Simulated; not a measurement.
A run of the program is set up as follows.

File input:

```
crystal:
  lattice:
    - [3.52876128, 0.0, 0.0]
    - [-1.76438064, 3.05599692, 0.0]
    - [0.0, 0.0, 3.44389618]
  atoms:
    - { symbol: Pt, position: [0.0, 0.0, 0.0] }
    - { symbol: S, position: [0.6666666667, 0.3333333333, 0.5] }
hamiltonian:
  xc: { exchange: pbe, correlation: pbe, exx: { coeff: 0.5, omega: 0.2 } }
  pseudopotentials: { kind: paw }
kpoints:
  mp_grid: { grid: [5, 5, 4] }
scf:
  occupations: { method: fermi_dirac, width: 0.05 }
output:
  forces: true
  stress: true
  eigenvalues: true
```

Q: What does it give for the pressure?

A: -19.8 GPa.

Q: Estimate the band gap on the k mesh.

A: None (metal or under the smearing width).

Stress tensor (GPa, compression positive):
```
-17.82   0.00   0.00
  0.00 -17.82   0.00
  0.00   0.00 -23.78
```

Caveat: the k mesh is coarse (spacing up to 0.46 Å⁻¹), so the values aren't converged, least of all with exact exchange; the PAW data sets come from PBE, with cores solved anew for the run's functional, which leaves a small shift of forces and pressure; the thresholds are loose for stress. The run has no spin-orbit coupling, so splittings on Pt are missing.

Run time: a run of the calculation behind this (2 atoms in its input) needed 20 s of wall time on 2 threads of Intel Xeon Platinum 8375C (Ice Lake), with a peak memory of 0.76 GiB. Command: `dft run input.yaml --threads 2 --pin off --max-ram 5632MiB --backend cpu --events-out ev --progress --plain --runs-dir out`. The host was shared, and the program was a development build.
